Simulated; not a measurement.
# ZrCl2: the cost of one run

Method: DFT PBE, scalar-relativistic, plane waves, PAW.

1 further run of the same task is left out (it didn't finish).

**1. The structure to begin with**

Symmetry: P4/mmm, No. 123, tetragonal system. The conventional cell has a = 4.501 Å, b = 4.501 Å, c = 3.182 Å, α = 90.00°, β = 90.00°, γ = 90.00°. Around Zr (site symmetry 4/mmm) lie 8 Cl at 2.76 Å. Cl (site symmetry mmm) is surrounded by 4 Zr at 2.76 Å.

Coordinates:

```xyz
3
Lattice="4.5005 0.0000 0.0000 0.0000 4.5005 0.0000 0.0000 0.0000 3.1824" Properties=species:S:1:pos:R:3 pbc="T T T"
Zr    0.0000    0.0000    0.0000
Cl    2.2503    0.0000    1.5912
Cl    0.0000    2.2503    1.5912
```

The cell is invented: ordered vacancies on the cation sites of caesium chloride (P4/mmm, No. 123). Lengths come from tabulated atomic sizes and are only a guess.

**2. A first look at the guess**

The input, input.yaml:

```yaml
crystal:
  lattice:
    - [4.50052915, 0.0, 0.0]
    - [0.0, 4.50052915, 0.0]
    - [0.0, 0.0, 3.18235468]
  atoms:
    - { symbol: Zr, position: [0.0, 0.0, 0.0] }
    - { symbol: Cl, position: [0.5, 0.0, 0.5] }
    - { symbol: Cl, position: [0.0, 0.5, 0.5] }
basis:
  ecutwfc: 420
kpoints:
  mp_grid: { grid: [4, 4, 6] }
hamiltonian:
  xc: pbe
scf:
  occupations: { method: gaussian, width: 0.1 }
  lower_state_search: "off"
output:
  forces: true
  stress: true
  eigenvalues: true
```

Started as:

```
> dft run input.yaml --threads 1 --pin off --max-ram 2048MiB --backend cpu --events-out ev --progress --plain --runs-dir out
```

Q: Estimate wall time and peak memory on 1 thread of Arm Neoverse V2, shared host.

About 2 s, with a peak of 0.32 GiB.
